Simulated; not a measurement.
# Nb started on a Zn site in zincblende ZnS, 64 atoms, charge +3

All numbers come from an electronic-structure code (PAW, plane waves, no spin–orbit coupling) at the single k point (¼, ¼, ¼) without its symmetry partners. The atoms were relaxed with PBEsol in a fixed cell; other functionals are single points on those atoms unless said otherwise. The valence top and gap of the host come from its small cell on a dense mesh, with the band extrema sought between the mesh points, lined up by the mean potential, PBEsol gap 2.09 eV, HSE06 gap 3.46 eV. The charge correction uses an assumed dielectric constant of 8.3.

Cell: a = 10.713 Å, b = 10.713 Å, c = 10.713 Å, α = 90.00°, β = 90.00°, γ = 90.00°.

Nearest atoms after relaxation, from the placed atom (for vacancies from the middle of the vacant sites): S at 2.29 Å, S at 2.30 Å, S at 2.30 Å, S at 2.30 Å.

Chemical potentials μ are those of reference phases of the elements at zero temperature by the same functional (the usual solids, diamond for C, grey Sn, and the molecules H2, N2, O2, F2, Cl2, Br2 and S8).

```tsv
functional	E(defect) − E(host) − Σ nμ + q·E_VBM (eV)	monopole (eV)	alignment (eV)	formation energy at E_F = VBM (eV)	moment (μB)	wall time, shared host
PBEsol	-1.62	2.07	-0.23	0.22	0 (no spin)	4.8 s on NVIDIA GB200 (relaxation)
HSE06	-3.28	2.07	-0.13	-1.34	0 (no spin)	22 s on NVIDIA GB200
```

Question: How does the monopole term follow by hand for this cubic cell?

Answer: q²·α·e²/(4πε₀)/(2εL) with the Madelung constant α = 2.837 and e²/4πε₀ = 14.40 eV·Å: 9 × 2.837 × 14.40 / (2 × 8.3 × 10.713) = 2.07 eV.

HSE06 one-electron levels near the gap (the ten most localised at most), from the host's valence top, not corrected for the charge's images:

| level (eV) | spin | filling | atoms sharing it | element of the atom with most weight |
| --- | --- | --- | --- | --- |
| -0.02 | both | 2.00 | 43.3 | spread |
| -0.02 | both | 2.00 | 43.3 | spread |
| 1.83 | both | 0.00 | 3.1 | Nb |
| 1.83 | both | 0.00 | 3.1 | Nb |
| 2.95 | both | 0.00 | 3.9 | Nb |
| 2.98 | both | 0.00 | 3.9 | Nb |
| 2.98 | both | 0.00 | 3.9 | Nb |

All elements are taken at their own reference at once; growth conditions shift these energies, within the limits that competing phases set.

The runs had no spin; a d shell or close levels can favour a state with a moment.

One k point and a cell of this size can leave errors of several tenths of an eV in such numbers.
